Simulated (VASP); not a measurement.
# BaZrO3 (Pm-3m) in VASP: notebook

The runs below take BaZrO3 through single point, relaxation of the atoms, with PBEsol.

Everything below comes from runs of VASP 6.6.1. Logs are shortened: lines on timing, memory, paths and dates and some standing lists are left out, and cuts for length are marked.

**1. The crystal as given**

The structure is cubic, space group Pm-3m (No. 221). Conventional cell: a = 4.181 Å, b = 4.181 Å, c = 4.181 Å, α = 90.00°, β = 90.00°, γ = 90.00°. Around Ba (site symmetry m-3m) lie 12 O at 2.96 Å. Zr (site symmetry m-3m) is surrounded by 6 O at 2.09 Å. O (site symmetry 4/mmm) has 2 Zr at 2.09 Å as nearest neighbours.

The cell was built by a generator and isn't the measured one.

**2. Single point, PBEsol**

File INCAR:

```
SYSTEM = BaZrO3
  PREC = Accurate
  ENCUT = 520
  EDIFF = 1E-6
  ISMEAR = 0
  SIGMA = 0.02
  LREAL = .False.
  LASPH = .True.
  NELM = 100
  ALGO = Normal
  ISIF = 2
  LWAVE = .False.
  LCHARG = .True.
  GGA = PS
  LELF = .True.
  LVHAR = .True.
  NBANDS = 28
```

File KPOINTS:

```
regular mesh
0
Gamma
  6 6 6
  0 0 0
```

File POSCAR:

```
BaZrO3
1.0
    4.1806569789      0.0000000000      0.0000000000
    0.0000000000      4.1806569789      0.0000000000
    0.0000000000      0.0000000000      4.1806569789
Ba Zr O
1 1 3
Direct
    0.0000000000      0.0000000000      0.0000000000
    0.5000000000      0.5000000000      0.5000000000
    0.5000000000      0.5000000000      0.0000000000
    0.5000000000      0.0000000000      0.5000000000
    0.0000000000      0.5000000000      0.5000000000
```

Potentials or basis: VASP PAW PBE potentials, release 64 (Ba_sv, Zr_sv, O).

Command:

```sh
cat potpaw_PBE.64/Ba_sv/POTCAR potpaw_PBE.64/Zr_sv/POTCAR potpaw_PBE.64/O/POTCAR > POTCAR
mpirun -np 1 vasp_std > vasp.out
```

OUTCAR:

```text
SYSTEM = BaZrO3
   PREC = Accurate
   ENCUT = 520
   EDIFF = 1E-6
   ISMEAR = 0
   LREAL = .False.
   LASPH = .True.
   NELM = 100
   ISIF = 2
   GGA = PS

 ion  position               nearest neighbor table
   1  0.000  0.000  0.000-   3 2.96   4 2.96   5 2.96   4 2.96   5 2.96   3 2.96   5 2.96   5 2.96
                             3 2.96   4 2.96   4 2.96   3 2.96   2 3.62   2 3.62   2 3.62   2 3.62
   2  0.500  0.500  0.500-   3 2.09   4 2.09   5 2.09   3 2.09   4 2.09   5 2.09   1 3.62   1 3.62
                             1 3.62   1 3.62   1 3.62   1 3.62   1 3.62   1 3.62
   3  0.500  0.500  0.000-   2 2.09   2 2.09   1 2.96   1 2.96   1 2.96   1 2.96
   4  0.500  0.000  0.500-   2 2.09   2 2.09   1 2.96   1 2.96   1 2.96   1 2.96
   5  0.000  0.500  0.500-   2 2.09   2 2.09   1 2.96   1 2.96   1 2.96   1 2.96

  LATTYP: Found a simple cubic cell.
 ALAT       =     4.1806569789

  Lattice vectors:

 A1 = (   4.1806569789,   0.0000000000,   0.0000000000)
 A2 = (   0.0000000000,   4.1806569789,   0.0000000000)
 A3 = (   0.0000000000,   0.0000000000,   4.1806569789)

Analysis of symmetry for initial positions (statically):
=====================================================================
 Subroutine PRICEL returns:
 Original cell was already a primitive cell.

 Routine SETGRP: Setting up the symmetry group for a
 simple cubic supercell.

 Subroutine GETGRP returns: Found 48 space group operations
 (whereof 48 operations were pure point group operations)
 out of a pool of 48 trial point group operations.

The static configuration has the point symmetry O_h .

Analysis of symmetry for dynamics (positions and initial velocities):
=====================================================================
 Subroutine PRICEL returns:
 Original cell was already a primitive cell.

 Routine SETGRP: Setting up the symmetry group for a
 simple cubic supercell.

 Subroutine GETGRP returns: Found 48 space group operations
 (whereof 48 operations were pure point group operations)
 out of a pool of 48 trial point group operations.

The dynamic configuration has the point symmetry O_h .

 Subroutine INISYM returns: Found 48 space group operations
 (whereof 48 operations are pure point group operations),
 and found     1 'primitive' translations

----------------------------------------------------------------------------------------

                                     Primitive cell

  volume of cell :      73.0691

  direct lattice vectors                    reciprocal lattice vectors
     4.180656979  0.000000000  0.000000000     0.239196855  0.000000000  0.000000000
     0.000000000  4.180656979  0.000000000     0.000000000  0.239196855  0.000000000
     0.000000000  0.000000000  4.180656979     0.000000000  0.000000000  0.239196855

  length of vectors
     4.180656979  4.180656979  4.180656979     0.239196855  0.239196855  0.239196855

  position of ions in fractional coordinates (direct lattice)
     0.000000000  0.000000000  0.000000000
     0.500000000  0.500000000  0.500000000
     0.500000000  0.500000000  0.000000000
     0.500000000  0.000000000  0.500000000
     0.000000000  0.500000000  0.500000000

  ion indices of the primitive-cell ions
   primitive index   ion index
                 1           1
                 2           2
                 3           3
                 4           4
                 5           5

----------------------------------------------------------------------------------------

 KPOINTS: regular mesh

Automatic generation of k-mesh.
 Grid dimensions read from file:
 generate k-points for:    6    6    6

 Generating k-lattice:

  Cartesian coordinates                     Fractional coordinates (reciprocal lattice)
     0.039866142  0.000000000  0.000000000     0.166666667  0.000000000  0.000000000
     0.000000000  0.039866142  0.000000000     0.000000000  0.166666667  0.000000000
     0.000000000  0.000000000  0.039866142     0.000000000  0.000000000  0.166666667

  Length of vectors
     0.039866142  0.039866142  0.039866142

  Shift w.r.t. Gamma in fractional coordinates (k-lattice)
     0.000000000  0.000000000  0.000000000

 Subroutine IBZKPT returns following result:
 ===========================================

 Found     20 irreducible k-points:

 Following reciprocal coordinates:
            Coordinates               Weight
  0.000000  0.000000  0.000000      1.000000
  0.166667  0.000000  0.000000      6.000000
  0.333333  0.000000  0.000000      6.000000
  0.500000  0.000000  0.000000      3.000000
  0.166667  0.166667  0.000000     12.000000
  0.333333  0.166667  0.000000     24.000000
[... 12 lines left out ...]
  0.500000  0.500000  0.333333      6.000000
  0.500000  0.500000  0.500000      1.000000
   k-points           NKPTS =     20   k-points in BZ     NKDIM =     20   number of bands    NBANDS=     28
   number of dos      NEDOS =    301   number of ions     NIONS =      5
   total plane-waves  NPLWV =  32768
   dimension x,y,z NGX =    32 NGY =   32 NGZ =   32
   dimension x,y,z NGXF=    64 NGYF=   64 NGZF=   64
   ions per type =               1   1   3
   NGX,Y,Z   is equivalent  to a cutoff of  12.72, 12.72, 12.72 a.u.
   NGXF,Y,Z  is equivalent  to a cutoff of  25.45, 25.45, 25.45 a.u.
 SYSTEM =  BaZrO3
   PREC   = accura    normal or accurate (medium, high low for compatibility)
   ISTART =      0    job   : 0-new  1-cont  2-samecut
   ICHARG =      2    charge: 1-file 2-atom 10-const
   ISPIN  =      1    spin polarized calculation?
   LNONCOLLINEAR =      F non collinear calculations
   LSORBIT =      F    spin-orbit coupling
   LASPH  =      T    aspherical Exc in radial PAW
   ENCUT  =  520.0 eV  38.22 Ry    6.18 a.u.   7.77  7.77  7.77*2*pi/ulx,y,z
   NELM   =    100;   NELMIN=  2; NELMDL= -5     # of ELM steps
   EDIFF  = 0.1E-05   stopping-criterion for ELM
   LREAL  =      F    real-space projection
   EDIFFG = 0.1E-04   stopping-criterion for IOM
   NSW    =      0    number of steps for IOM
   IBRION =     -1    ionic relax: 0-MD 1-quasi-New 2-CG
   NFREE  =      0    steps in history (QN), initial steepest desc. (CG)
   ISIF   =      2    stress and relaxation
   ISYM   =      2    0-nonsym 1-usesym 2-fastsym
   POTIM  = 0.5000    time-step for ionic-motion
   TEBEG  =    0.0;   TEEND  =   0.0 temperature during run
   PSTRESS=    0.0 pullay stress
   NELECT =      40.0000    total number of electrons
   NUPDOWN=      -1.0000    fix difference up-down
   EMIN   =  10.00;   EMAX   =-10.00  energy-range for DOS
   EFERMI =   0.00;   METHOD = LEGACY
   ISMEAR =     0;   SIGMA  =   0.02  broadening in eV -4-tet -1-fermi 0-gaus
   EFERMI_NEDOS =   21; number of points for ismear=-14 and -15
   IALGO  =     38    algorithm
   IMIX   =      4    mixing-type and parameters
     AMIX     =   0.40;   BMIX     =  1.00
     AMIX_MAG =   1.60;   BMIX_MAG =  1.00
  volume/ion in A,a.u.               =      14.61        98.62
  Fermi-wavevector in a.u.,A,eV,Ry     =   1.339215  2.530749 24.402004  1.793497
  Thomas-Fermi vector in A             =   2.467624
   LORBIT       =      0    0 simple, 1 ext, 2 COOP (PROOUT), +10 PAW based schemes
   GGA     = PS    functional components
   LHFCALC =     F    Hartree Fock is set to
   AEXX    =    0.0000 exact exchange contribution
   IVDW    =     0    specifies the selected vdW correction
   LEPSILON=     F    determine dielectric tensor
   LRPA    =     F    only Hartree local field effects (RPA)
 non-spin polarized calculation
 Gauss-broadening in eV      SIGMA  =   0.02
  energy-cutoff  :      520.00
  volume of cell :       73.07
 maximum number of plane-waves:      1984
 NGX is ok and might be reduce to    32
   NGX = 15   NGY = 15   NGZ = 15

 number of electron      40.0000005 magnetization

 Free energy of the ion-electron system (eV)
  ---------------------------------------------------
  ext. energy  EPLUGINS =         0.00000000
  ---------------------------------------------------
  free energy    TOTEN  =       -43.62068490 eV

  energy without entropy =      -43.62068490  energy(sigma->0) =      -43.62068490

 E-fermi :   3.9355     XC(G=0): -11.0606

 val. band max:        3.6892457996   @ k =   0.5000   0.5000   0.5000
 cond. band min:       6.8115187933   @ k =   0.0000   0.0000   0.0000
 fundamental gap:      3.1222729937
 Fermi energy:         3.9355059138

 k-point     1 :       0.0000    0.0000    0.0000
  band No.  band energies     occupation
      1     -43.1383      2.00000
      2     -21.5288      2.00000
      3     -21.3592      2.00000
      4     -21.3592      2.00000
      5     -21.3592      2.00000
      6     -12.6132      2.00000
[... 20 lines left out ...]
     27      11.2371      0.00000
     28      11.2371      0.00000

 k-point     2 :       0.1667    0.0000    0.0000
  band No.  band energies     occupation
      1     -43.1374      2.00000
      2     -21.6019      2.00000
      3     -21.3574      2.00000
      4     -21.3574      2.00000
      5     -21.3371      2.00000
      6     -12.6229      2.00000
[... 20 lines left out ...]
     27      11.2383      0.00000
     28      11.9092      0.00000

 k-point     3 :       0.3333    0.0000    0.0000
  band No.  band energies     occupation
      1     -43.1356      2.00000
      2     -21.7331      2.00000
      3     -21.3536      2.00000
      4     -21.3536      2.00000
      5     -21.3021      2.00000
      6     -12.7364      2.00000
[... 20 lines left out ...]
     27      11.2862      0.00000
     28      11.4832      0.00000

 k-point     4 :       0.5000    0.0000    0.0000
  band No.  band energies     occupation
      1     -43.1347      2.00000
      2     -21.7947      2.00000
      3     -21.3517      2.00000
      4     -21.3517      2.00000
      5     -21.2860      2.00000
      6     -12.8004      2.00000
[... 454 lines left out ...]
     27      11.9670      0.00000
     28      12.6790      0.00000

 k-point    19 :       0.5000    0.5000    0.3333
  band No.  band energies     occupation
      1     -43.1285      2.00000
      2     -21.6078      2.00000
      3     -21.6078      2.00000
      4     -21.5429      2.00000
      5     -21.3997      2.00000
      6     -11.6436      2.00000
[... 20 lines left out ...]
     27      12.2380      0.00000
     28      13.0309      0.00000

 k-point    20 :       0.5000    0.5000    0.5000
  band No.  band energies     occupation
      1     -43.1276      2.00000
      2     -21.6051      2.00000
      3     -21.6051      2.00000
      4     -21.6051      2.00000
      5     -21.3901      2.00000
      6     -11.3454      2.00000
[... 20 lines left out ...]
     27      12.9046      0.00000
     28      12.9046      0.00000

------------------------ aborting loop because EDIFF is reached ----------------------------------------

  FORCE on cell =-STRESS in cart. coord.  units (eV):
  Direction    XX          YY          ZZ          XY          YZ          ZX
  --------------------------------------------------------------------------------------
  -------------------------------------------------------------------------------------
  Total        0.5332841      0.5332841      0.5332841      0.0000000      0.0000000     -0.0000000
  in kB       11.6932595     11.6932595     11.6932595      0.0000000      0.0000000     -0.0000000
  external PRESSURE =      11.6932595 kB  Pullay stress =       0.0000000 kB

 VOLUME and BASIS-vectors are now :
 -----------------------------------------------------------------------------
  energy-cutoff  :      520.00
  volume of cell :       73.07
      direct lattice vectors                 reciprocal lattice vectors
     4.180656979  0.000000000  0.000000000     0.239196855  0.000000000  0.000000000
     0.000000000  4.180656979  0.000000000     0.000000000  0.239196855  0.000000000
     0.000000000  0.000000000  4.180656979     0.000000000  0.000000000  0.239196855

 POSITION                                       TOTAL-FORCE (eV/Angst)
 -----------------------------------------------------------------------------------
      0.00000      0.00000      0.00000         0.000000      0.000000      0.000000
      2.09033      2.09033      2.09033         0.000000      0.000000      0.000000
      2.09033      2.09033      0.00000         0.000000      0.000000      0.000000
      2.09033      0.00000      2.09033         0.000000      0.000000      0.000000
      0.00000      2.09033      2.09033         0.000000      0.000000      0.000000
 -----------------------------------------------------------------------------------
    total drift:                                0.000000     -0.000000     -0.000000

  FREE ENERGIE OF THE ION-ELECTRON SYSTEM (eV)
  ---------------------------------------------------
  free  energy   TOTEN  =       -43.6206849044 eV

  energy  without entropy=      -43.6206849044  energy(sigma->0) =      -43.62068490
```

It took 26 s on 1 thread of Intel Xeon Platinum 8488C (Sapphire Rapids), shared host; peak memory 0.19 GiB.

What came out:

| Quantity | Value |
| --- | --- |
| Free energy | -43.6207 eV |
| Pressure | 1.2 GPa |
| Band gap on the k mesh | 3.12 eV, indirect (least direct gap 3.33 eV) |

Levels at points of the mesh, in eV from the valence-band top:
| k point | band 16 | band 17 | band 18 | band 19 | band 20 | band 21 | band 22 | band 23 | band 24 | band 25 |
| --- | --- | --- | --- | --- | --- | --- | --- | --- | --- | --- |
| (0.00, 0.00, 0.00) | -1.01 | -1.01 | -0.21 | -0.21 | -0.21 | 3.12 | 3.12 | 3.12 | 4.55 | 4.55 |
| (0.50, 0.00, 0.00) | -1.77 | -1.77 | -1.74 | -0.44 | -0.44 | 3.59 | 5.74 | 5.74 | 6.39 | 6.64 |
| (0.50, 0.50, 0.00) | -2.47 | -0.94 | -0.94 | -0.77 | -0.08 | 5.70 | 5.70 | 6.46 | 6.49 | 7.72 |
| (0.50, 0.50, 0.50) | -2.57 | -2.57 | 0.00 | 0.00 | 0.00 | 5.93 | 5.93 | 5.93 | 7.06 | 7.06 |

Caveat: the PAW data sets were made with another functional, which shifts forces and pressure a little; spin-orbit coupling is left out, which moves the levels of the heavy elements. PBEsol gaps usually lie below the measured ones, often by a third to a half.

(Part 1 of 2 ends here.)
